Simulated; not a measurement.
# AsS2 (P1): convergence with ecutrho ratio

Aim: find how far ecutrho ratio must go before the results for AsS2 settle, at PBE. This setting moves, with any that are tied to it; all else stays.

Program: an electronic-structure code. These are calculated values, not measurements. Logs are shortened: lines on timing, memory, paths and dates and some standing lists are left out, and cuts for length are marked.

**1. The cell of the first run**

The typed cell holds 3 atoms: a = 5.632 Å, b = 5.632 Å, c = 5.632 Å, α = 146.21°, β = 132.46°, γ = 59.59°.

The cell was built by a generator and needn't be a form met in nature.

The cell isn't the ideal one: atoms moved at random, drawn with an rms of 0.05 Å.

**2. With ecutrho ratio 4**

The input, input.yaml:

```yaml
crystal:
  lattice:
    - [-1.63668735, 2.26987237, 4.88703697]
    - [1.63668735, -2.26987237, 4.88703697]
    - [1.63668735, 2.26987237, -4.88703697]
  atoms:
    - { symbol: As, position: [0.00547, -0.01679, -0.009724] }
    - { symbol: S, position: [0.656685, 0.650168, -0.020117] }
    - { symbol: S, position: [0.333148, 0.325842, -0.008241] }
hamiltonian:
  xc: pbe
  pseudopotentials: { kind: paw }
kpoints:
  mp_grid: { grid: [5, 6, 7] }
scf:
  occupations: { method: gaussian, width: 0.1 }
output:
  forces: true
  stress: true
  eigenvalues: true
basis:
  ecutrho_ratio: 4
```

Potentials or basis: built-in PAW.

Started as:

```sh
dft run input.yaml --threads 2 --pin off --max-ram 5632MiB --backend cpu --events-out ev --progress --plain --runs-dir out
```

It took 5.2 s on 2 threads of Arm Neoverse V2, shared host; peak memory 0.42 GiB.

Results:

| Property | Result |
| --- | --- |
| Free energy | -6656.5781 eV |
| Pressure | -13.1 GPa |
| Largest force | 0.482 eV/Å |
| Band gap on the k mesh | none (metal or under the smearing width) |

**3. With ecutrho ratio 5**

Edit input.yaml of step 2 so:

```diff
@@ -21,2 +21,2 @@
 basis:
-  ecutrho_ratio: 4
+  ecutrho_ratio: 5
```

Potentials or basis: built-in PAW.

Started as:

```sh
dft run input.yaml --threads 2 --pin off --max-ram 5632MiB --backend cpu --events-out ev --progress --plain --runs-dir out
```

Run time: 5.2 s. Hardware: 2 threads of Arm Neoverse V2, shared host; peak memory 0.43 GiB.

Results:

```
Free energy            : -6656.5781 eV
Pressure               : -13.1 GPa
Largest force          : 0.482 eV/Å
Band gap on the k mesh : none (metal or under the smearing width)
```

**4. With ecutrho ratio 6**

Edit input.yaml of step 3 so:

```diff
@@ -21,2 +21,2 @@
 basis:
-  ecutrho_ratio: 5
+  ecutrho_ratio: 6
```

Started as:

```sh
dft run input.yaml --threads 2 --pin off --max-ram 5632MiB --backend cpu --events-out ev --progress --plain --runs-dir out
```

Wall time 5.2 s (2 threads of Arm Neoverse V2, shared host); peak memory 0.44 GiB.

What came out:

```yaml
Free_energy: -6656.5781 eV
Pressure: -13.1 GPa
Largest_force: 0.482 eV/Å
Band_gap_on_the_k_mesh: none (metal or under the smearing width)
```

**5. With ecutrho ratio 8**

Edit input.yaml of step 4 so:

```diff
@@ -21,2 +21,2 @@
 basis:
-  ecutrho_ratio: 6
+  ecutrho_ratio: 8
```

Started as:

```sh
dft run input.yaml --threads 2 --pin off --max-ram 5632MiB --backend cpu --events-out ev --progress --plain --runs-dir out
```

Wall time 5.2 s (2 threads of Arm Neoverse V2, shared host); peak memory 0.47 GiB.

The run converged. Its results:

```yaml
Free_energy: -6656.5782 eV
Pressure: -13.1 GPa
Largest_force: 0.482 eV/Å
Band_gap_on_the_k_mesh: none (metal or under the smearing width)
```

**6. With ecutrho ratio 10**

Edit input.yaml of step 5 so:

```diff
@@ -21,2 +21,2 @@
 basis:
-  ecutrho_ratio: 8
+  ecutrho_ratio: 10
```

Potentials or basis: built-in PAW.

Started as:

```sh
dft run input.yaml --threads 2 --pin off --max-ram 5632MiB --backend cpu --events-out ev --progress --plain --runs-dir out
```

Run time: 5.3 s. Hardware: 2 threads of Arm Neoverse V2, shared host; peak memory 0.49 GiB.

The run converged. Its results:

* Free energy: -6656.5782 eV
* Pressure: -13.1 GPa
* Largest force: 0.482 eV/Å
* Band gap on the k mesh: none (metal or under the smearing width)

**7. With ecutrho ratio 12**

Edit input.yaml of step 6 so:

```diff
@@ -21,2 +21,2 @@
 basis:
-  ecutrho_ratio: 10
+  ecutrho_ratio: 12
```

Potentials or basis: built-in PAW.

Started as:

```sh
dft run input.yaml --threads 2 --pin off --max-ram 5632MiB --backend cpu --events-out ev --progress --plain --runs-dir out
```

Standard output:

```text
Warning: RAYON_NUM_THREADS=2 ignored (pool sized by the plan → 2); use --threads N
basis.fft_grid_basis auto: the FFT boxes are laid along the combinations [[1, 0, 1], [0, 1, 1], [0, 0, 1]] of the cell's own vectors, 4.540, 3.273 and 5.632 Å long. The dense box has 54×40×72 points. Along the cell's own vectors, as sized, it would have 72×72×72, 2.40 times as many. basis.fft_grid_basis: typed keeps the cell's own vectors: state it where this run's energies or levels are differenced outside the engine with another run's, or held beside a run that keeps those vectors.
Engine: dft, aarch64-unknown-linux-gnu
Pseudopotentials: kind: paw
Pseudopotential: As, paw, valence charge 15, recommended cutoff 420 eV (normal), As.paw
Pseudopotential: S, paw, valence charge 6, recommended cutoff 420 eV (normal), S.paw
Functional definition: PBE
  parameter kappa = 0.804
  parameter beta = 0.06672455060314922
  exchange = pbe_x(kappa = kappa, mu = beta*pi^2/3)
  correlation = pbe_c(beta = beta)
Crystal: 3 atoms, lattice volume = 72.623 Å³
Basis set: ecut = 420 eV, 1435 PW (Γ), FFT grids on a1+a3, a2+a3, a3, exchange–correlation on 108×80×144 points (8 copies of the dense FFT grid, shifted against one another)
Bands: 18, of which v1, the nominal top of the filled ones, is band 14 counted from 1 (13 counted from 0)
Symmetry: 1 space group operations
Space group: P1 (ITA 1), of the structure as read, at distance tolerance 4.2e-5 Å
k-points: 106 of 210 (time reversal used)
Non-local potential: As, projectors of the file, l = 0: 2, l = 1: 2, l = 2: 3, l = 3: 1
Non-local potential: S, projectors of the file, l = 0: 2, l = 1: 2, l = 2: 2
PAW form: soft (Blöchl's): semilocal exchange-correlation on the pseudo side does not see the compensation charge
PAW one-centre angular grid: As, 590 points (default); XC on 64 Gauss nodes
PAW one-centre angular grid: S, 110 points (default); XC on 64 Gauss nodes
Initial density: superposition of atomic densities (neutral atoms: chi_scale 0, normalization atom), corrected by the library's trained network
Initial wavefunctions: pseudopotential atomic-orbital guess
Functional: x = pbe(κ = 0.804, μ = 0.2195149727645171), c = pbe(β = 0.06672455060314922)
SCF iter   1: F=—  HF=-6656.581830 eV  |F-HF|=—  |Δ(HF+E_count)|=         —  Δρ=3.76e-3  dr2=2.73e-2  ethr=1.77e-3  ⟨swp⟩=5.1  Hψ=8790  notcnv=0
preconditioner: auto → Kerker (q_TF=auto, 2.314 Å⁻¹)  [metal: Δε(μ)=0.008 eV  Ē_g=7.880 eV  σ=0.100 eV  W_gap=0.04  n_scr=10 (ndim 8)  ℏωp=18.0 eV  f_vac=0.000  D(μ)=3.44/eV (n_scr^D=34)]
SCF iter   2: F=—  HF=-6656.579122 eV  |F-HF|=—  |Δ(HF+E_count)|=   2.71e-3  Δρ=2.03e-3  dr2=8.41e-3  ethr=1.01e-4  ⟨swp⟩=1.0  Hψ=2756  notcnv=0
SCF iter   3: F=—  HF=-6656.578163 eV  |F-HF|=—  |Δ(HF+E_count)|=   9.58e-4  Δρ=3.39e-4  dr2=2.54e-4  ethr=3.11e-5  ⟨swp⟩=1.0  Hψ=1891  notcnv=0
SCF iter   4: F=—  HF=-6656.578157 eV  |F-HF|=—  |Δ(HF+E_count)|=   6.62e-6  Δρ=9.84e-5  dr2=1.04e-5  ethr=9.41e-7  ⟨swp⟩=2.5  Hψ=2922  notcnv=0
SCF iter   5: F=—  HF=-6656.578151 eV  |F-HF|=—  |Δ(HF+E_count)|=   5.78e-6  Δρ=5.93e-5  dr2=4.83e-6  ethr=3.84e-8  ⟨swp⟩=2.3  Hψ=3245  notcnv=0
SCF iter   6: F=—  HF=-6656.578151 eV  |F-HF|=—  |Δ(HF+E_count)|=   1.40e-7  Δρ=2.24e-5  dr2=8.62e-7  ethr=1.79e-8  ⟨swp⟩=2.0  Hψ=3328  notcnv=0
SCF iter   7: F=-6656.578151 eV  HF=-6656.578151 eV  |F-HF|=4.50e-9  |Δ(HF+E_count)|=   9.16e-8  Δρ=4.28e-6  dr2=2.95e-8  ethr=3.70e-10  ⟨swp⟩=3.7  Hψ=7376  notcnv=0
SCF 1 converged in 7 iterations: F = -6656.578151 eV  dr2 = 2.95e-8
SCF converged after 7 iterations
Free energy (F): -6656.578151 eV
Harris-Foulkes:  -6656.578151 eV  (|F-HF|=4.50e-9)
Internal energy: -6656.560196 eV  (E = F + TS)
E sigma→0 (E₀):  -6656.569174 eV
Entropy (-TS):   -0.017955 eV (-5.985 meV/atom)
Fermi energy:    5.182269 eV
--- Per-component energies (eV) ---
  E_band       = -316.210635
  E_kinetic    = 297.898149
  E_local      = -2240.591166  (includes V_loc(G=0)·N_el)
  E_nonlocal   = -613.330366
  E_hartree    = 1128.652132
  E_xc         = -264.560328
  E_vxc        = -242.158806  (∫ρ·V_xc dr)
  E_paw        = -3033.726571  (= ΣΔE_a)
  E_vpaw       = 224.670623  (= ΣTr[D̂ρ^β])
  E_aug_tail   = -0.000000  (compensation charges beyond the density's cutoff)
  E_ewald      = -1930.902046
  E_smearing   = -0.017955  (= −TS)
  E_closure    = -0.000000  (closes the sum)
  Σ components = -6656.578151   (vs F -6656.578151, Δ=0.00e0)
--- Forces (eV/Å), atoms counted from 1 ---
  atom   1  As    -0.06757654     0.32196122     0.05196269
  atom   2  S     -0.03225108    -0.24277484    -0.41527013
  atom   3  S      0.09982835    -0.07919111     0.36330685
  max |Σ_I F_I| component: 4.73e-6 eV/Å
--- Stress (GPa, compression-positive) ---
      -11.297279       0.324600      -0.450710
        0.324600     -15.002591      -0.289943
       -0.450710      -0.289943     -13.048942
  P = ⅓ Tr σ = -13.1163 GPa (-131.163 kbar)
--- Band table (eV; the first three rows and the last of 106) ---
  k-point 0: bands = ["-31.6345", "-31.6312", "-31.5951", "-31.5797", "-31.5787", "-8.1326", "-5.7183", "-4.6016", "2.2287", "2.4651", "2.6168", "2.6531", "5.3012", "5.7474", "7.5358", "7.6129", "8.0541", "12.5857"]
  k-point 1: bands = ["-31.6344", "-31.6312", "-31.5957", "-31.5794", "-31.5774", "-7.8403", "-5.7150", "-4.6049", "1.7784", "1.9288", "3.4422", "3.4780", "4.9299", "5.0654", "6.3377", "7.3843", "7.4808", "13.9374"]
  k-point 2: bands = ["-31.6341", "-31.6311", "-31.5970", "-31.5806", "-31.5726", "-7.0694", "-5.7167", "-4.5790", "2.0639", "2.1772", "2.7609", "2.7948", "3.1154", "5.4804", "6.0204", "7.1313", "7.1609", "13.0446"]
  k-point 105: bands = ["-31.6340", "-31.6311", "-31.5972", "-31.5808", "-31.5718", "-6.9756", "-5.7012", "-4.5396", "1.8689", "2.1158", "2.9105", "2.9948", "3.1612", "5.3367", "5.8084", "6.8628", "7.0116", "12.5219"]
```

Run time: 5.4 s. Hardware: 2 threads of Arm Neoverse V2, shared host; peak memory 0.53 GiB.

Results:

| Item | Value |
| --- | --- |
| Free energy | -6656.5782 eV |
| Pressure | -13.1 GPa |
| Largest force | 0.482 eV/Å |
| Band gap on the k mesh | none (metal or under the smearing width) |

**8. Summary**

```csv
ecutrho ratio,"energy less the tightest run, at zero smearing (meV/atom)",SCF cycles,CPU time (s),peak memory (GiB)
4,0.00,7,10,0.42
5,0.00,7,10,0.43
6,0.00,7,10,0.44
8,0.00,7,10,0.47
10,0.00,7,10,0.49
12,0.00,7,11,0.53
```

Against the tightest run, the energy stays within 1 meV/atom from 4 on. The tightest run that finished is the yardstick and may itself not be fully converged.
